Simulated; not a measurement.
Level of theory: DFT PBE, scalar-relativistic, plane waves, PAW. Settings: cutoff 420 eV, Γ-centred meshes spaced at most about 0.3 Å⁻¹, and about 0.25 Å⁻¹ or finer for metals (2π included), Gaussian smearing. Spin is collinear in cells that carry moments; the others ran without spin or lost their moments.

All energies are static (0 K, no zero-point motion).

Two relaxed structures of TiAl₃F:

1. (no moments)

```yaml
crystal:
  lattice:
    - [4.24952, 0.00000, 0.00000]
    - [0.00000, 4.24952, 0.00000]
    - [0.00000, 0.00000, 4.24952]
  atoms:
    - { symbol: Ti, position: [0.00000, 0.00000, 0.00000] }
    - { symbol: Al, position: [0.00000, 0.50000, 0.50000] }
    - { symbol: Al, position: [0.50000, 0.00000, 0.50000] }
    - { symbol: Al, position: [0.50000, 0.50000, 0.00000] }
    - { symbol: F, position: [0.50000, 0.50000, 0.50000] }
```

2. (parallel moments up to 1.5 μB)

```yaml
crystal:
  lattice:
    - [5.15083, 0.00000, 0.00000]
    - [0.00000, 5.15083, 0.00000]
    - [0.00000, 0.00000, 5.15083]
  atoms:
    - { symbol: Ti, position: [0.50000, 0.50000, 0.50000] }
    - { symbol: Al, position: [0.00000, 0.50000, 0.50000] }
    - { symbol: Al, position: [0.50000, 0.00000, 0.50000] }
    - { symbol: Al, position: [0.50000, 0.50000, 0.00000] }
    - { symbol: F, position: [0.00000, 0.00000, 0.00000] }
```

Question: Which arrangement of the elements on these sites is preferred, and by what margin?

Answer: Cell 1 is lower, by 1.03 eV/atom. The two share one framework of sites and differ in which element sits where. Cell 1 has the antiperovskite type, space group Pm-3m (No. 221), 15.3 Å³/atom and no gap on its mesh; cell 2 has the antiperovskite type, space group Pm-3m (No. 221), 27.3 Å³/atom and no gap. Counting Al or Ti atoms around F (for each partner element, those within 1.25 times its shortest distance or 1.15 times the sum of covalent radii, where it is the nearest in units of that sum or under 1.3; the shortest distance is added where it is long for a bond), cell 1 has F 6 from 2.1 Å and cell 2 has F 12 from 3.6 Å. Their magnetic states differ too. The denser one is the lower, and pressure would at first widen the difference. Both come from invented guesses. The lowest form computed isn't among them: it has space group P6/mmm (No. 191), 20.6 Å³/atom and lies 114 meV/atom below the best shown.

The magnetic state reached may not be the lowest.
